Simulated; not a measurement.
## GdP in the rocksalt structure

Level of theory: DFT, PBE, scalar-relativistic, collinear spin; plane waves to 420 eV with PAW datasets, 10×10×10 k-mesh, Gaussian smearing of 0.05 eV. The datasets are the program's generated set soft_2.

```yaml
crystal:
  lattice:
    - [0.00000, 2.86627, 2.86627]
    - [2.86627, 0.00000, 2.86627]
    - [2.86627, 2.86627, 0.00000]
  atoms:
    - { symbol: Gd, position: [0.50000, 0.50000, 0.50000] }
    - { symbol: P, position: [0.00000, 0.00000, 0.00000] }
```

The cell was built from a prototype; rock salt is the usual structure of such lanthanide and actinide compounds.

Magnetic state: ferromagnetic, site spin moments Gd 6.93; P -0.07 μB.

Cell and atoms are those of this level's equilibrium.

The cell has space group Fm-3m (read at 0.01 Å). In it the stress is -0.01, -0.01, -0.01, 0.00, 0.00, 0.00 GPa and the largest force component 0.000 eV/Å. Each change below starts from this cell, without further relaxation. Stress is in GPa, positive in compression, in the order xx, yy, zz, yz, xz, xy; energies are counted from the cell above and are free energies with the smearing's entropy, which match forces and stress in a metal.

What happens when atom 1 (Gd) is moved by 0.12 Å along z?

The energy changes by 32.3 meV per cell, and the force on it along the shift is -0.546 eV/Å (−F/u = 4.55 eV/Å²). Stress: -0.07, -0.07, 1.37, 0.00, 0.00, 0.00.
```
atom  Fx (eV/Å)     Fy      Fz
 Gd1      0.000  0.000  -0.546
  P2      0.000  0.000   0.546
```
In a harmonic crystal the energy would rise by −½F·u = ½ × 4.55 × 0.12² eV = 32.8 meV, which matches.

What happens when atom 1 (Gd) is moved by 0.05 Å along y?

The energy changes by 5.6 meV per cell, and the force on it along the shift is -0.223 eV/Å (−F/u = 4.47 eV/Å²). Stress: -0.02, 0.22, -0.02, 0.00, 0.00, 0.00.
```tsv
atom	Fx (eV/Å)	Fy	Fz
Gd1	0.000	-0.223	0.000
P2	0.000	0.223	0.000
```
In a harmonic crystal the energy would rise by −½F·u = ½ × 4.47 × 0.05² eV = 5.6 meV, which matches.

What stress follows from an engineering strain of 3 % in xx, atoms carried along?

-4.72, -0.72, -0.72, 0.00, 0.00, 0.00 GPa; the energy changes by 22.1 meV per cell.
The change of the stress over the strain gives a clamped-atom stiffness of about 157 GPa for this component, a secant value that lies under the elastic constant in tension and over it in compression, by several per cent for each per cent of strain.
In a harmonic crystal the energy would rise by V(½Cε² − σ₀ε), with σ₀ the stress of the unstrained cell, = 20.9 meV, close to the run's value; the rest has the sign of the anharmonic part, which a secant stiffness overstates.

What stress follows from an engineering strain of -1 % in zz, atoms carried along?

0.24, 0.24, 1.98, 0.00, 0.00, 0.00 GPa; the energy changes by 2.8 meV per cell.
The change of the stress over the strain gives a clamped-atom stiffness of about 199 GPa for this component, a secant value that lies under the elastic constant in tension and over it in compression, by several per cent for each per cent of strain.
In a harmonic crystal the energy would rise by V(½Cε² − σ₀ε), with σ₀ the stress of the unstrained cell, = 2.9 meV, which matches.

All atoms and the cell are disturbed at random:
```
CELL_PARAMETERS angstrom
-0.03526 2.84230 2.80896
2.89254 -0.04572 2.81942
2.90306 2.86329 -0.05624
ATOMIC_POSITIONS crystal
Gd 0.48457 0.46488 0.52882
P 0.01543 0.03512 0.97118
```
Give the energy change, the stress and the forces.

264.1 meV per cell; stress -3.03, -0.64, 9.70, 1.53, 0.22, 0.40 GPa. Spin moments: Gd 6.87; P -0.05 μB.
```
atom  Fx (eV/Å)      Fy      Fz
 Gd1      0.072  -0.315   1.846
  P2     -0.072   0.315  -1.846
```

All atoms and the cell are disturbed at random:
```xyz
2
Lattice="-0.0348 2.9238 2.9166 2.8182 0.0174 2.8643 2.8106 2.8640 0.0250" Properties=species:S:1:pos:R:3 pbc="T T T"
Gd    2.8961    2.9487    2.7595
P    -0.0991   -0.0461    0.1435
```
Give the energy change, the stress and the forces.

309.5 meV per cell; stress 5.31, -1.02, 6.69, -0.19, 2.23, 0.01 GPa. The gap on the mesh goes from zero (metallic) to 0.31 eV. Spin moments: Gd 6.88; P -0.05 μB.
```tsv
atom	Fx (eV/Å)	Fy	Fz
Gd1	-1.022	-0.239	1.434
P2	1.022	0.238	-1.434
```

Without a U the 4f levels of Gd lie too near the Fermi level, so their share of the states there, and what hangs on it, is overstated. Spin–orbit coupling, which matters for such heavy elements, is left out. Site moments are of spin, integrated over atomic spheres.

Timing: 7 timed runs behind this (inputs of 2 atoms) needed 6.1 to 54 s of wall time each (median 8.2 s), on 2 threads of Intel Xeon Platinum 8488C (Sapphire Rapids). Launch command: `dft run input.yaml --threads 2 --pin off --max-ram 2662MiB --backend cpu --events-out ev --progress --plain --runs-dir out`. The hosts were shared with other jobs. The program was a development build.
